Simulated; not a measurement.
## LuScAs2 (ordering on rocksalt) by several functionals

All numbers come from a plane-wave code. All values are calculated for a non-magnetic cell, which may be hypothetical.

Structure: LuScAs2 as one 4-atom ordering (P4/mmm) on the rocksalt lattice, at its r2SCAN minimum. It is tetragonal, P4/mmm (No. 123); conventional cell a = 3.947 Å, c = 5.580 Å, 21.73 Å³ an atom. Sc is surrounded by 6 As at 2.79 Å; As is surrounded by 2 Sc at 2.79 Å and 4 Lu at 2.79 Å; Lu is surrounded by 6 As at 2.79 Å; As is surrounded by 2 Lu at 2.79 Å and 4 Sc at 2.79 Å.

```cif
data_structure
_symmetry_space_group_name_H-M 'P4/mmm'
_symmetry_Int_Tables_number 123
_cell_length_a 3.9469
_cell_length_b 3.9469
_cell_length_c 5.5798
_cell_angle_alpha 90.000
_cell_angle_beta 90.000
_cell_angle_gamma 90.000
_cell_volume 86.92
loop_
_atom_site_label
_atom_site_type_symbol
_atom_site_symmetry_multiplicity
_atom_site_Wyckoff_symbol
_atom_site_fract_x
_atom_site_fract_y
_atom_site_fract_z
_atom_site_occupancy
Sc1 Sc 1 a 0.00000 0.00000 0.00000 1
As1 As 1 b 0.00000 0.00000 0.50000 1
Lu1 Lu 1 d 0.50000 0.50000 0.50000 1
As2 As 1 c 0.50000 0.50000 0.00000 1
```

Band edges at fixed r2SCAN geometry:

| level | k mesh | gap (eV) | kind | edges | least direct gap (eV) | rough cost |
| --- | --- | --- | --- | --- | --- | --- |
| PBE | 6×6×6 | none (overlap 1.29) | – | – | – | 29 core-seconds |
| PBE+SOC | 6×6×6 | none (overlap 1.44) | – | – | – | 3 core-minutes |
| r2SCAN | 6×6×6 | none (overlap 1.00) | – | – | – | 60 core-seconds |

All runs use a smearing of 0.02 eV.
Wave cutoffs: 420 eV, 500 eV (r2SCAN).
Costs come from shared machines and give only the order; PBE's includes the band path.

r2SCAN gives no gap: the lowest nominally empty band dips 1.00 eV below the top of the last filled one (its bottom at M, the top at Γ), so the cell is a metal or semimetal at this level. PBE+SOC gives no gap: the lowest nominally empty band dips 1.44 eV below the top of the last filled one (its bottom at M, the top at Γ), so the cell is a metal or semimetal at this level.

No level opens a gap, but no hybrid is among them, and semilocal functionals can close a real gap.

Only the levels marked +SOC include spin-orbit coupling.
